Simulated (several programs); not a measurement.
# Many methods on one cell: MgTe (honeycomb monolayer)

MgTe (honeycomb monolayer), relaxed with r2SCAN in the unnamed code, was computed with several methods. In-plane lattice: a = 4.659 Å, b = 4.659 Å, γ = 120.0°; thickness between the outer nuclei 0.00 Å. Mg is surrounded by 3 Te at 2.69 Å; Te is surrounded by 3 Mg at 2.69 Å. Spin-unpolarised throughout. Whether this structure exists isn't addressed.

```xyz
2
Lattice="4.6593 0.0000 0.0000 -2.3296 4.0350 0.0000 0.0000 0.0000 24.6000" Properties=species:S:1:pos:R:3 pbc="T T F"
Mg    0.0000    2.6900    8.1996
Te    2.3296    1.3450    8.2004
```
Periodic in the plane only; c spans the vacuum.

Gaps and times are for a single point on this cell. Times are rough, from shared hosts (AMD EPYC 7R13 Processor; Arm Neoverse V1; NVIDIA H100 80GB HBM3), and each method has its own mesh and cell size. PM6 (MOPAC), PM7 (MOPAC), GFN1-xTB (tblite), GFN2-xTB (tblite) treat a cluster of cells at its zone centre, which samples few k points: where these miss a band edge, the gap comes out too large for that reason alone. Gaps from k meshes are read at a limited set of points (mesh, symmetry points, PBE's band edges), so each method's own least gap may be somewhat smaller. xTB and the PM methods were fitted mostly to molecules, and can miss a solid's gap by electronvolts. Minimal bases can be far off for gaps. Times of the plane-wave ladder aren't listed, since it ran on unlike processors and cards. GLLB-SC's gap includes the derivative discontinuity. d marks a direct gap, i an indirect one (no mark: not told apart).

| method | kind | gap (eV) | atoms computed | processor time |
| --- | --- | --- | --- | --- |
| PM6 (MOPAC) | semi-empirical | 7.33 | cluster | – |
| PM7 (MOPAC) | semi-empirical | 8.90 | cluster | – |
| GFN1-xTB (tblite) | tight binding | 1.13 | cluster | – |
| GFN2-xTB (tblite) | tight binding | 1.02 | cluster | – |
| light PBE (260 eV and a coarse mesh) | light plane-wave | 2.37 i | 2 | 2.7 s |
| PBE+SOC | semilocal | 2.38 i | 2 | – |
| LDA | semilocal | 2.20 i | 2 | – |
| PBE/single zeta (GPAW) | small basis | 1.96 i | 2 | – |
| PBE | semilocal | 2.40 i | 2 | – |
| PBE0 | hybrid | 4.00 i | 2 | – |
| LC-ωPBE | hybrid | 8.16 i | 2 | – |
| r2SCAN | semilocal | 3.11 i | 2 | – |
| HSE06 | hybrid | 3.31 i | 2 | – |
| Hartree-Fock | exact exchange | 8.37 i | 2 | – |
| HSE06+SOC | hybrid | 3.28 i | 2 | – |
| GLLB-SC (GPAW) | model potential | 5.25 | 2 | – |

Against HSE06 (3.31 eV) and with closed or daggered gaps left aside, the nearest gap at the points sampled is that of HSE06+SOC (-0.03 eV) and the farthest that of PM7 (MOPAC) (+5.59 eV). HSE06 is only a yardstick of convenience, and nearness to it can be luck.

Only the rows marked +SOC include spin-orbit coupling.
